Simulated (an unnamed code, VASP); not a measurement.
**AlP in VASP and in the unnamed code**

```
Al P
1.0
     1.94743    1.12435    3.18100
    -1.94743    1.12435    3.18100
     0.00000   -2.24870    3.18100
Al P
1 1
Cartesian
  0.0000 0.0000 -0.0002
  0.0000 0.0000 7.1574
```

Alike in both runs: functional PBE; k mesh 6 × 6 × 6; occupations gaussian, width 0.1 eV; no spin polarisation.

The unnamed code relaxed the structure, and its values are those at the end. VASP's run is a single point on that final structure, the one shown.

|  | VASP | unnamed code |
| --- | --- | --- |
| version | VASP 6.6.1 | unnamed code |
| potentials or method | VASP PAW PBE potentials, release 64 (Al, P) | scalar-relativistic, plane waves, PAW |
| plane-wave cutoff (eV) | 520 | 420 |
| valence electrons in the cell | 8 | 8 |

The unnamed code gave:

- gap on the k mesh at the Fermi level (eV): 1.63
- least direct gap on the mesh (eV): 3.08
- pressure (GPa): 0.0

Q: Which values does VASP return?

A: gap on the k mesh at the Fermi level (eV): 1.63; least direct gap on the mesh (eV): 3.08; pressure (GPa): -0.1.

A k mesh can miss the band edges.

Cost of the runs:

- unnamed code: 12 s of wall time on 1 thread of an Arm Neoverse V2, started by `dft run input.yaml --threads 1 --pin off --max-ram 2048MiB --backend cpu --events-out ev --progress --plain --runs-dir out`.

Each time is that of a single run on a host shared with other jobs, which can slow it. The unnamed code's time covers its whole relaxation, of 7 steps. The unnamed code was a development build. These times show the scale of the cost.
